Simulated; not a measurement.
SrCl2 as a 1T monolayer at its r2SCAN geometry, run at 2 levels of theory. The calculation is non-magnetic, and the structure need not be a phase that has been made.

The HSE06+SOC input:
```yaml
crystal:
  lattice:
    - [4.4315685284, 0.0, 0.0]
    - [-2.2157842642, 3.8378509242, 0.0]
    - [0.0, 0.0, 30.643397716]
  atoms:
    - { symbol: Sr, position: [0.0, 0.0, 0.2937011125] }
    - { symbol: Cl, position: [0.3333333333, 0.6666666667, 0.3391454334] }
    - { symbol: Cl, position: [0.6666666667, 0.3333333333, 0.2482567916] }
  periodic: [true, true, false]
kpoints:
  mp_grid: { grid: [6, 6, 1] }
  band_path:
    path:
      - [0.0, 0.0, 0.0]
      - [0.5, 0.0, 0.0]
      - [0.3333333333, 0.3333333333, 0.0]
      - [-0.135417, 0.270833, 0.0]
    npoints: 1
hamiltonian:
  xc: hse06
scf:
  occupations: { method: fixed }
  n_extra_bands: 8
magnetization:
  noncollinear: true
  spin_orbit: true
output:
  eigenvalues: true
```

Main results, then, where recorded, the levels near the gap in eV from the Fermi energy (columns number the bands from 0), one row a point of the path (Γ, M, K, K–Γ (0.59)):
```
Crystal: 3 atoms, lattice volume = 521.174 Å³
Symmetry: 12 space group operations + 12 with time reversal
Magnetic group: BNS 164.86 (UNI 1316)
```
```
Basis set: ecut = 420 eV, 10273 PW (Γ)
k-points: 7 of 36
Exchange kernel: α = 0.2500, screened, ω = 0.2079 Å⁻¹, Wigner–Seitz truncation, v(0) = 1046.9025 eV·Å³, q-mesh 6×6×1
hybrid outer 1: dexx = +4.221e-3 eV, tail = 1.05e-5 eV
hybrid outer 2: dexx = +8.885e-8 eV, tail = 4.12e-8 eV, Δε = 2.93e-3 eV
hybrid SCF converged: 2 outer / 9 inner (+5 warm-up)
Free energy (F): -5713.769004 eV
Fermi energy:    -8.933605 eV
```
```tsv
band_18	band_19	band_20	band_21	band_22	band_23	band_24	band_25	band_26	band_27	band_28	band_29
-0.248	-0.248	-0.119	-0.119	-0.068	-0.068	7.116	7.116	8.316	8.316	8.453	8.453
-0.570	-0.570	-0.341	-0.341	-0.239	-0.239	7.625	7.625	9.031	9.031	9.649	9.649
-0.421	-0.421	-0.370	-0.370	-0.344	-0.344	8.476	8.476	8.753	8.753	8.780	8.780
-0.506	-0.506	-0.334	-0.334	0.014	0.014	8.000	8.000	8.104	8.104	8.640	8.640
```

The HSE06+SOC gap is indirect, 7.10 eV (K–Γ (0.59 of the way from K) to Γ), below the direct gap of 7.18 eV at Γ.

**Question.** In the first input these blocks are replaced (the band path and keys that only write files left aside):
```yaml
hamiltonian:
  xc: pbe0
scf:
  occupations: { method: fixed }
  n_extra_bands: 4
output:
  forces: true
  stress: true
  eigenvalues: true
```
(magnetization left out)
What comes out?

**Answer.**
```
Basis set: ecut = 420 eV, 10273 PW (Γ)
k-points: 7 of 36
Exchange kernel: α = 0.2500, full range, Wigner–Seitz truncation, v(0) = 24198.0291 eV·Å³, q-mesh 6×6×1
hybrid outer 1: dexx = +6.194e-3 eV, tail = 7.76e-6 eV
hybrid outer 2: dexx = +1.893e-7 eV, tail = 4.69e-9 eV, Δε = 7.10e-4 eV, ΔF = 2.23e-3 eV/Å
hybrid SCF converged: 2 outer / 10 inner (+2 warm-up)
Free energy (F): -5714.992499 eV
Fermi energy:    -9.337540 eV
--- Forces (eV/Å), atoms counted from 1 ---
  atom   1  Sr      0.00000      0.00000      0.00000
  atom   2  Cl      0.00000      0.00000    -0.02243
  atom   3  Cl      0.00000      0.00000      0.02243
--- 2D stress c σ (N/m, compression-positive) ---
        0.010648       0.000000       0.000000
        0.000000       0.010648       0.000000
        0.000000       0.000000       0.000000
  P = ½ c Tr σ = 0.0106 N/m
```
```tsv
band_9	band_10	band_11	band_12	band_13	band_14
-0.161	-0.161	-0.090	7.859	8.994	9.233
-0.561	-0.348	-0.245	8.396	9.807	10.401
-0.406	-0.369	-0.369	9.256	9.539	9.539
-0.496	-0.336	0.013	8.751	8.875	9.345
```
With PBE0 the valence top lies at K–Γ (0.59 of the way from K) and the conduction bottom at Γ, 7.85 eV higher; the smallest vertical gap, at Γ, is 7.95 eV. The mean stress, 0.0 N/m, is small, and the program warns that its thresholds are loose for a hybrid's stress.

Totals of different functionals, or with and without spin-orbit coupling, can't be compared.

Only the levels marked +SOC include spin-orbit coupling.

The meshes of the hybrids are coarse, so their gaps aren't converged to the digits shown.

Timing: 5 timed runs behind this (inputs of 3 atoms) needed 5.3 to 75 s of wall time each (median 26 s), on 2 threads of AMD EPYC 7R13 (Zen 3), plus one NVIDIA H100 GPU for 4 of the runs. Among them: PBE band structure, 5.3 s on 2 threads; PBE relaxation, 22 s on one NVIDIA H100 GPU, with 2 threads; r2SCAN relaxation, 26 s on one NVIDIA H100 GPU, with 2 threads; PBE0 single point, 49 s on one NVIDIA H100 GPU, with 2 threads. The times give a sense of scale, and aren't a controlled comparison. The hosts were shared with other jobs. The program was a development build.
